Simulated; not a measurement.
Input deck for the program, then the block of the output on the nuclei.

The cell is a structure deposited in the COD, relaxed with PBE at fixed cell and then changed (volume scaled by 1.06, ions relaxed).

```yaml
crystal:
  lattice:
    - [3.0251924039, 0.0, 0.0]
    - [-1.512596202, 2.6198934731, 0.0]
    - [0.0, 0.0, 5.6466158106]
  atoms:
    - { symbol: Nb, position: [0.3333333333, 0.6666666667, 0.25], spin: 2.0 }
    - { symbol: Nb, position: [0.6666666667, 0.3333333333, 0.75], spin: 2.0 }
    - { symbol: "N", position: [0.0, 0.0, 0.0] }
    - { symbol: "N", position: [0.0, 0.0, 0.5] }
magnetization:
  spin_polarized: true
kpoints:
  mp_grid: { grid: [18, 18, 9] }
scf:
  occupations: { method: fermi_dirac, width: 0.05 }
hamiltonian:
  xc: pbe
  pseudopotentials: { kind: paw }
output:
  forces: true
  stress: true
  populations: true
  efg:
    quadrupole_moments_barn: { Nb: -0.32, "N": 0.02044 }
    contact_densities: true
relax:
  f_tol: 0.02
  max_steps: 60
```

```sh
dft run input.yaml --threads 1 --pin off --max-ram 3072MiB --backend cpu --events-out ev --progress --plain --runs-dir out
```

The run relaxes the ions first, and the block belongs to the relaxed positions.

Of the output, the block on the nuclei alone is shown; the set-up, the SCF iterations, energies, forces and stress are cut. One atom of each set with nearly equal values is shown.

```
--- PAW observables at the nuclei: V_zz in 10²¹ V/m², potentials from the cell's mean, atoms counted from 1 ---
  atom   1  Nb V_zz =    +4.053424   η = 0.0000   by run symmetry: allowed   C_q = -31.3636 MHz
            electrostatic potential = -6143.945866 V   contact ρ = 540902.008574 e/Å³   contact ρ_s (e/Å³): all electrons -0.000001, valence -0.000001
  atom   3  N  V_zz =    -0.755898   η = 0.0000   by run symmetry: allowed   C_q = -0.3736 MHz
            electrostatic potential = -524.727275 V   contact ρ = 1414.433836 e/Å³   contact ρ_s (e/Å³): all electrons +0.000002, valence +0.000003
```

The relaxation (1 step) took 19 s of wall time (19 s of CPU time) and 0.68 GiB at its peak, on 1 thread of AMD EPYC 9R14 (Zen 4) (x86_64; 16 cores open to the job, memory cap 3.0 GiB, no GPU), a shared host with a load of 0.5 a core.

With no gap above 0.1 eV, as in a metal, the gradients can converge slowly in k. Without spin–orbit coupling (the program notes it for Nb) the gradients can shift by some per cent, and by up to a factor of two, as the program warns. At this changed cell the PBE pressure is -12 GPa. The start moments die out, and the run ends without spin.
